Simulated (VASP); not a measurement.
From an unnamed-code input to VASP: AlAs (strained zincblende)

Unnamed-code input

```yaml
crystal:
  lattice:
    - [0.0, 2.8389246377, 2.9240923768]
    - [2.8389246377, 0.0, 2.9240923768]
    - [2.8389246377, 2.8389246377, 0.0]
  atoms:
    - { symbol: Al, position: [0.0, 0.0, 0.0] }
    - { symbol: As, position: [0.25, 0.25, 0.25] }
kpoints:
  mp_grid: { grid: [8, 8, 8] }
  band_path:
    path:
      - [0.0, 0.0, 0.0]
      - [-0.5, -0.5, 0.0]
      - [-0.375, -0.375, 0.25]
      - [-0.375, 0.0, 0.375]
      - [0.0, 0.0, 0.5]
      - [-0.5, -0.25, 0.25]
      - [0.0, 0.5, 0.5]
    npoints: 1
hamiltonian:
  xc: r2scan
scf:
  occupations: { method: fixed }
  n_extra_bands: 4
output:
  forces: true
  stress: true
  eigenvalues: true
```

**Question.** Translate this input to VASP.

**Answer.** 

INCAR

```
IBRION = -1
NSW = 0
ISIF = 2
NELM = 120
PREC = Accurate
METAGGA = R2SCAN
ENCUT = 520
ISMEAR = 0
SIGMA = 0.01
LCHARG = .TRUE.
NBANDS = 11
LELF = .TRUE.
LWAVE = .FALSE.
LREAL = .FALSE.
ALGO = Normal
LASPH = .TRUE.
EDIFF = 1E-7
```

KPOINTS

```
KPOINTS created by Atomic Simulation Environment
0
Gamma
8 8 8
0 0 0
```

KPOINTS_OPT

```
special points
7
Reciprocal
0.0000000000 0.0000000000 0.0000000000 1
-0.5000000000 -0.5000000000 0.0000000000 1
-0.3750000000 -0.3750000000 0.2500000000 1
-0.3750000000 0.0000000000 0.3750000000 1
0.0000000000 0.0000000000 0.5000000000 1
-0.5000000000 -0.2500000000 0.2500000000 1
0.0000000000 0.5000000000 0.5000000000 1
```

POSCAR

```
Al As
 1.0000000000000000
     0.0000000000000000    2.8389246376999999    2.9240923768000000
     2.8389246376999999    0.0000000000000000    2.9240923768000000
     2.8389246376999999    2.8389246376999999    0.0000000000000000
 Al  As
   1   1
Cartesian
  0.0000000000000000  0.0000000000000000  0.0000000000000000
  1.4194623188500000  1.4194623188500000  1.4620461883999998
```

VASP ran with the recommended PBE PAW datasets (8 valence electrons in the cell). Other inputs would serve too.

```json
{"": "gap between bands v and c", "unnamed code": "1.76 eV", "VASP": "1.75 eV"}
{"": "least direct gap", "unnamed code": "2.32 eV", "VASP": "2.32 eV"}
{"": "pressure", "unnamed code": "-2.1 GPa", "VASP": "-2.2 GPa"}
```

Datasets and cutoffs are each program's own. VASP's cell holds 8 valence electrons and the unnamed code's 18. The unnamed code's stress includes a Pulay correction; VASP's doesn't.

Cost: the r2SCAN single point behind this (2 atoms in its input) took 89 s on one MPI rank of Intel Xeon Platinum 8488C. The command was `mpirun -np 1 vasp_std`. The host was shared with other jobs.
